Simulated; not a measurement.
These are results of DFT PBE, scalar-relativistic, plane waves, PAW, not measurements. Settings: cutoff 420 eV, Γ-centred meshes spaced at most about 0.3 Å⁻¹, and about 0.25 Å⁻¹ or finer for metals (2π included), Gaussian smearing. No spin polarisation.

Temperature and zero-point effects are left out.

Two forms of TiSi6Mo were relaxed alike.

A.

```
Ti Si Mo
1.0
     3.32785    0.00000    0.00000
     0.00000    3.32785    0.00000
     0.00000    0.00000   10.21877
Ti Si Mo
1 6 1
Direct
  0.00000 0.00000 0.00000
  0.50000 0.50000 0.87125
  0.50000 0.50000 0.12875
  0.00000 0.00000 0.75224
  0.00000 0.00000 0.24776
  0.50000 0.50000 0.62644
  0.50000 0.50000 0.37356
  0.00000 0.00000 0.50000
```

B.

```
Ti Si Mo
1.0
     3.89988    0.00000    0.00000
     0.00000    1.71881    8.73165
     0.00000   -1.71881    8.73165
Ti Si Mo
1 6 1
Direct
  0.00000 0.07707 0.07707
  0.00000 0.68880 0.68880
  0.00000 0.82542 0.82542
  0.50000 0.31380 0.31380
  0.50000 0.18010 0.18010
  0.00000 0.45386 0.45386
  0.50000 0.54146 0.54146
  0.50000 0.91948 0.91948
```

Task: Which form is favoured at zero pressure, and by what margin per atom?

Result: B is lower, by 17 meV/atom. A has space group P4/mmm (No. 123), 14.1 Å³/atom and no gap on its mesh; B has space group Amm2 (No. 38), 14.6 Å³/atom and no gap. A holds Si–Si bonds in all directions (shortest 2.50 Å); B holds Si–Si nets (shortest 2.33 Å). The lower one is the more open, so pressure narrows the difference. In A, Ti has 2 Si at 2.53 Å, 8 Si at 2.70 Å and 4 Ti at 3.33 Å; around Si on its first site lie 6 Si at 2.50–2.65 Å and 4 Ti at 2.70 Å; Mo has 10 Si at 2.58–2.68 Å and 4 Mo at 3.33 Å; 2 more sites not described. In B, Ti is surrounded by 10 Si at 2.60–2.75 Å and 2 Mo at 3.37 Å; Si on its first site has 1 Si at 2.39 Å, 2 Ti at 2.60 Å and 4 Si at 2.60 Å; Mo has 10 Si at 2.52–2.74 Å and 2 Ti at 3.37 Å; 5 more sites not described. Both come from invented guesses.

For metals, differences of a few meV/atom aren't resolved. Cells relaxed within their symmetry can be saddle points.
